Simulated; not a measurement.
Charge transition levels of H started in the widest void in wurtzite BN

Supercell of 97 atoms (a = 7.623 Å, b = 8.802 Å, c = 8.407 Å, α = 90.00°, β = 90.00°, γ = 90.00°), the single k point (¼, ¼, ¼) without its symmetry partners, the program with PAW and plane waves, without spin–orbit coupling. Each charge state was relaxed with PBEsol; other functionals are single points on PBEsol atoms; where several starts ran, each row takes the lowest. The valence top and gap of the host come from its small cell on a dense mesh, with the band extrema sought between the mesh points, lined up by the mean potential. Energies hold the monopole and alignment terms (assumed dielectric constant 7) and put the Fermi level at the host's valence top.

PBEsol (host gap 4.96 eV):

```tsv
charge	energy less that of q = +1 (eV)	moment (μB)	nearest atoms to the placed atom or the middle of the vacant sites (Å)
+1	0.000	0 (no spin)	N 1.03, B 1.41, N 1.66, B 1.85
0	2.803	1.0	B 1.59, B 1.59, B 1.59, N 1.77
−1	5.706	0 (no spin)	B 1.17, B 1.56, B 1.58, N 1.81
```

**Question.** Where do the PBEsol transition levels lie? A level (q/q′) is [E(q′) − E(q)]/(q − q′).

**Answer.** Among the charges computed, from the valence top: (+1/0) at 2.80 eV; (0/−1) at 2.90 eV.

**Question.** With a host gap of 6.52 eV, estimate where HSE06 puts the levels of the charges +1, 0, −1.

**Answer.** Among the charges computed, from the valence top: (+1/−1) at 3.73 eV. The state 0 is never the lowest among those computed.

HSE06 (host gap 6.52 eV):

| charge | energy less that of q = +1 (eV) | moment (μB) | nearest atoms to the placed atom or the middle of the vacant sites (Å) |
| --- | --- | --- | --- |
| +1 | 0.000 | 0 (no spin) | N 1.03, B 1.41, N 1.66, B 1.85 |
| 0 | 3.781 | 1.0 | B 1.59, B 1.59, B 1.59, N 1.77 |
| −1 | 7.466 | 0 (no spin) | B 1.17, B 1.56, B 1.58, N 1.81 |

**Question.** By HSE06 the formation energies against the elements at the valence top are 1.50 eV (q = +1), 5.28 eV (q = 0), 8.97 eV (q = −1). Which of these states is stable with the Fermi level 4.89 eV above the valence top?

**Answer.** E(q) + q·E_F gives 6.39 eV (q = +1), 5.28 eV (q = 0), 4.08 eV (q = −1), so q = −1 (charges beyond the list could lie lower).

Semilocal functionals tend to spread a hole or an electron that a hybrid traps, and a hybrid on PBEsol atoms lacks the distortion that traps it.

Each state relaxed from few starts and may have missed a lower structure; the structure can change with the charge, also beyond the atoms listed.

Hydrogen is amphoteric here: among the computed charges, it is a proton at low Fermi level and a hydride at high, with the crossover slightly above midgap in both functionals. The geometry follows the polarity of the host. H⁺ forms a normal N–H bond of 1.03 Å by taking up electron density from nitrogen, whereas H⁻ donates its pair to electron-poor boron at 1.17 Å. Neutral hydrogen has no comparably short contact; its three B neighbours at 1.59 Å are too distant for ordinary B–H bonds.

This bonding gain in both charged states favours disproportionation of the neutral atom and probably drives the negative-U order in HSE06, the behaviour familiar for interstitial hydrogen in many semiconductors. PBEsol instead leaves the neutral state a narrow window, perhaps because it balances the unpaired electron against the two bonded ions differently. The splitting is small in either case, so the amphoteric character is better supported than the sign of U. Whether hydrogen can readily switch between its N-bound and B-bound sites depends on barriers not computed here.

Wall time of the runs, where recorded: PBEsol single point (5 runs, 2 to 96 atoms), 0.7 to 3.6 s each on 7 to 8 threads, plus one NVIDIA GB300 GPU for 4 of the runs; PBEsol relaxation (3 runs, 97 atoms), 3.6 to 10 s each on one NVIDIA GB200 GPU, with 8 threads; HSE06 single point (8 runs, 2 to 97 atoms), 2.8 s to 12 min each on 7 to 8 threads, plus one NVIDIA GB200 or GB300 GPU for 7 of the runs. They ran on 7 to 8 threads of Arm Neoverse V2, plus one NVIDIA GB200 or GB300 GPU for 14 of the runs. Launch command of the longest: `dft run in.yaml --threads 8 --pin off --max-ram 118750MiB --runs-dir r --events-out ev --progress --plain --backend cuda --devices 0,`. Each time covers all that its run computed. The machines were shared, so the times are rough. The program was a development build.
